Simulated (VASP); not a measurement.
# P: electron-phonon matrix elements along a path, 4 variants

P, Cmce (no. 64), 4 atoms in the cell. PBEsol, electron-phonon matrix elements; PAW potentials P (PBE set).

| Variation | Matrix elements (ELPH_DECOMPOSE) | Coupling from Gamma to X, over all modes and the final bands (meV) | Coupling from Gamma to A, over all modes and the final bands (meV) | Final bands summed | Time (s) |
|---|---|---|---|---|---|
| highest valence state at Gamma | VDPR | 363 | 382 | 10 | 2430 |
| lowest conduction state at Gamma | VDPR | 226 | 296 | 4 | 2428 |
| highest valence state at Gamma, pseudo matrix elements | VDQ | 343 | 360 | 10 | 2430 |
| lowest conduction state at Gamma, pseudo matrix elements | VDQ | 227 | 296 | 4 | 2429 |

Limits: The force constants come from a small supercell; values that sum over different numbers of final bands can't be compared.

## Input of the first row

INCAR.step1:
```
  ALGO = Normal
  EDIFF = 1E-8
  EDIFFG = -0.001
  EFERMI = MIDGAP
  ENCUT = 340
  GGA = PS
  IBRION = 2
  ISIF = 3
  ISMEAR = 0
  LASPH = T
  LCHARG = F
  LREAL = F
  LWAVE = F
  NELM = 100
  NSW = 60
  PREC = Accurate
  SIGMA = 0.01
```

INCAR.step2:
```
  ALGO = Normal
  EDIFF = 1E-7
  EFERMI = MIDGAP
  ELPH_POT_GENERATE = T
  ELPH_POT_LATTICE = 1.6569525991 -5.1552743730 0.0000000000 1.6569525991 5.1552743730 0.0000000000 0.0000000000 0.0000000000 4.2174786295
  ENCUT = 340
  GGA = PS
  IBRION = 6
  ISMEAR = 0
  KPAR = 2
  LASPH = T
  LCHARG = F
  LREAL = F
  LWAVE = F
  NELM = 100
  NFREE = 2
  NSW = 1
  POTIM = 0.015
  PREC = Accurate
  SIGMA = 0.01
```

INCAR.step3:
```
  ALGO = Normal
  EDIFF = 1E-8
  EFERMI = MIDGAP
  ELPH_DECOMPOSE = VDPR
  ELPH_DRIVER = MELS
  ELPH_IGNORE_IMAG_PHONONS = T
  ELPH_NBANDS = 10
  ELPH_RUN = T
  ELPH_SELFEN_BAND_START = 1
  ELPH_SELFEN_BAND_STOP = 10
  ELPH_SELFEN_IKPT = 1
  ENCUT = 340
  GGA = PS
  ISMEAR = 0
  LASPH = T
  LCHARG = F
  LREAL = F
  LWAVE = F
  NELM = 100
  PREC = Accurate
  SIGMA = 0.01
```

KPOINTS.step1:
```
k-points
0
Gamma
  10 10 7
```

KPOINTS.step2:
```
Automatic mesh
0
Gamma
  2 2 2
  0 0 0
```

KPOINTS.step3:
```
k-points
0
Gamma
  6 6 4
```

KPOINTS_ELPH:
```
path GXSRAZGYX1A1TY,ZT
11
line-mode
reciprocal
 0.0000000000  0.0000000000  0.0000000000  G
 0.2727265073  0.2727265073  0.0000000000  X

 0.2727265073  0.2727265073  0.0000000000  X
 0.0000000000  0.5000000000  0.0000000000  S

 0.0000000000  0.5000000000  0.0000000000  S
 0.0000000000  0.5000000000  0.5000000000  R

 0.0000000000  0.5000000000  0.5000000000  R
 0.2727265073  0.2727265073  0.5000000000  A

[... 14 lines left out ...]

-0.2727265073  0.7272734927  0.5000000000  A1
-0.5000000000  0.5000000000  0.5000000000  T

-0.5000000000  0.5000000000  0.5000000000  T
-0.5000000000  0.5000000000  0.0000000000  Y

 0.0000000000  0.0000000000  0.5000000000  Z
-0.5000000000  0.5000000000  0.5000000000  T
```

POSCAR.step1:
```
P
1.0
    1.6477431241     -5.4650377251      0.0000000000
    1.6477431241      5.4650377251      0.0000000000
    0.0000000000      0.0000000000      4.5436355900
P
4
Direct
    0.9041431300      0.0958568700      0.5888151700
    0.0958568700      0.9041431300      0.4111848300
    0.5958568700      0.4041431300      0.0888151700
    0.4041431300      0.5958568700      0.9111848300
```

POSCAR.step2:
```
P
 1.0000000000000000
     3.3139051981226033  -10.3105487459728806    0.0000000000000000
     3.3139051981226033   10.3105487459728806    0.0000000000000000
     0.0000000000000000    0.0000000000000000    8.4349572589315009
 P
  32
Direct
  0.4475933031132213  0.0524066968867788  0.2869557571931087
  0.4475933031132213  0.0524066968867788  0.7869557571931087
  0.4475933031132213  0.5524066968867789  0.2869557571931087
  0.4475933031132213  0.5524066968867789  0.7869557571931087
  0.9475933031132212  0.0524066968867789  0.2869557571931087
  0.9475933031132212  0.0524066968867789  0.7869557571931087
  0.9475933031132215  0.5524066968867790  0.2869557571931087
  0.9475933031132215  0.5524066968867790  0.7869557571931087
  0.0524066968867790  0.4475933031132213  0.2130442428068914
  0.0524066968867790  0.4475933031132213  0.7130442428068915
  0.0524066968867792  0.9475933031132214  0.2130442428068914
  0.0524066968867792  0.9475933031132214  0.7130442428068915
  0.5524066968867791  0.4475933031132213  0.2130442428068914
  0.5524066968867791  0.4475933031132213  0.7130442428068915
  0.5524066968867791  0.9475933031132214  0.2130442428068914
  0.5524066968867791  0.9475933031132214  0.7130442428068915
  0.3024066968867789  0.1975933031132211  0.0369557571931085
  0.3024066968867789  0.1975933031132211  0.5369557571931085
  0.3024066968867791  0.6975933031132213  0.0369557571931085
  0.3024066968867791  0.6975933031132213  0.5369557571931085
  0.8024066968867789  0.1975933031132211  0.0369557571931085
  0.8024066968867789  0.1975933031132211  0.5369557571931085
  0.8024066968867791  0.6975933031132212  0.0369557571931085
  0.8024066968867791  0.6975933031132212  0.5369557571931085
  0.1975933031132212  0.3024066968867789  0.4630442428068913
  0.1975933031132212  0.3024066968867789  0.9630442428068914
  0.1975933031132213  0.8024066968867790  0.4630442428068913
  0.1975933031132213  0.8024066968867790  0.9630442428068914
  0.6975933031132212  0.3024066968867789  0.4630442428068913
  0.6975933031132212  0.3024066968867789  0.9630442428068914
  0.6975933031132213  0.8024066968867790  0.4630442428068913
  0.6975933031132213  0.8024066968867790  0.9630442428068914
```

Commands (each step's output is kept before the next begins):
```
cat potpaw_PBE.64/P/POTCAR > POTCAR
cp INCAR.step1 INCAR
cp KPOINTS.step1 KPOINTS
cp POSCAR.step1 POSCAR
mpirun -np 4 vasp_std > vasp.out
cp CONTCAR POSCAR
cp INCAR.step2 INCAR
cp KPOINTS.step2 KPOINTS
cp POSCAR.step2 POSCAR
mpirun -np 4 vasp_std > vasp.out
cp CONTCAR_ELPH POSCAR
cp INCAR.step3 INCAR
cp KPOINTS.step3 KPOINTS
mpirun -np 4 vasp_std > vasp.out
```

Changes of the last row against the first:
```
(step 3)
- ELPH_DECOMPOSE = VDPR
- ELPH_SELFEN_BAND_STOP = 10
- ELPH_NBANDS = 10
+ ELPH_DECOMPOSE = VDQ
+ ELPH_SELFEN_BAND_STOP = 14
+ ELPH_NBANDS = 14
```

VASP 6.6.1 took 2430 s on 4 cores (Intel Xeon Platinum 8488C (Sapphire Rapids)), a shared host.
